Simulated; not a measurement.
Method: DFT PBE, scalar-relativistic, plane waves, PAW. All cells share a 420 eV cutoff and Γ-centred k meshes spaced about 0.3 Å⁻¹ or finer (0.25 for metals, 2π included). No spin polarisation in the final relaxations.

These are static total energies at zero pressure. All come from trial cells, and lower structures may exist.

Problem. Which of these relaxed structures of Mg3BeTe4 is the lowest in energy?
A.

```
CELL_PARAMETERS angstrom
4.20831 0.00000 0.00000
-2.10416 3.64451 0.00000
0.00000 0.00000 13.77576
ATOMIC_POSITIONS crystal
Mg 0.66667 0.33333 0.13576
Mg 0.66667 0.33333 0.64260
Mg 0.66667 0.33333 0.38824
Be 0.00000 0.00000 0.91385
Te 0.00000 0.00000 0.74431
Te 0.33333 0.66667 0.98253
Te 0.33333 0.66667 0.49989
Te 0.00000 0.00000 0.24682
```

B.

```
CELL_PARAMETERS angstrom
6.29554 0.00000 0.00000
0.00000 6.29554 0.00000
0.00000 0.00000 6.29554
ATOMIC_POSITIONS crystal
Mg 0.50000 0.00000 0.50000
Mg 0.00000 0.50000 0.50000
Mg 0.50000 0.50000 0.00000
Be 0.00000 0.00000 0.00000
Te 0.22964 0.77036 0.77036
Te 0.77036 0.77036 0.22964
Te 0.77036 0.22964 0.77036
Te 0.22964 0.22964 0.22964
```

C.

```
CELL_PARAMETERS angstrom
6.62124 0.00000 0.00000
0.00000 6.62124 0.00000
0.00000 0.00000 6.62124
ATOMIC_POSITIONS crystal
Mg 0.50000 0.00000 0.00000
Mg 0.00000 0.00000 0.50000
Mg 0.00000 0.50000 0.00000
Be 0.00000 0.00000 0.00000
Te 0.22562 0.22562 0.22562
Te 0.77438 0.77438 0.22562
Te 0.77438 0.22562 0.77438
Te 0.22562 0.77438 0.77438
```

D.

```
CELL_PARAMETERS angstrom
8.90382 0.00000 0.00000
0.00000 7.70227 0.00000
0.00000 0.00000 7.27582
ATOMIC_POSITIONS crystal
Mg 0.25238 0.67064 0.49939
Mg 0.74762 0.67064 0.49939
Mg 0.00000 0.15635 0.49662
Mg 0.24762 0.32936 0.99939
Mg 0.75238 0.32936 0.99939
Mg 0.50000 0.84365 0.99662
Be 0.00000 0.82969 0.99910
Be 0.50000 0.17031 0.49910
Te 0.00000 0.82397 0.33876
Te 0.00000 0.13179 0.88450
Te 0.50000 0.17603 0.83876
Te 0.50000 0.86821 0.38450
Te 0.27131 0.32136 0.38611
Te 0.72869 0.32136 0.38611
Te 0.22869 0.67864 0.88611
Te 0.77131 0.67864 0.88611
```

Solution. D. It has Mg and Be ordered on wurtzite sites, space group Pmn2_1 (No. 31); the next, B, with Mg and Be ordered on zinc blende sites, space group P-43m (No. 215), lies 15 meV/atom higher. Counting Te atoms around Be and Mg (those within 1.25 times the shortest such distance or 1.15 times the sum of covalent radii), the lowest and the next both have Mg 4, Be 4.

These runs have no spin–orbit coupling, which can matter for Te. Cells relaxed within their symmetry can be saddle points. Some candidate types were left out of the draw beforehand, so a known form may be missing.

Run times: 8 of the runs behind this (PBE cell relaxation; inputs of 8 to 16 atoms) needed 11 s to 5.8 min of wall time each (median 26 s), on one thread of Intel Xeon 6975P-C (Granite Rapids). Launch command: `dft run input.yaml --threads 1 --pin off --max-ram 2560MiB --backend cpu --events-out ev --progress --plain --runs-dir out`. The hosts were shared, and the program was a development build.
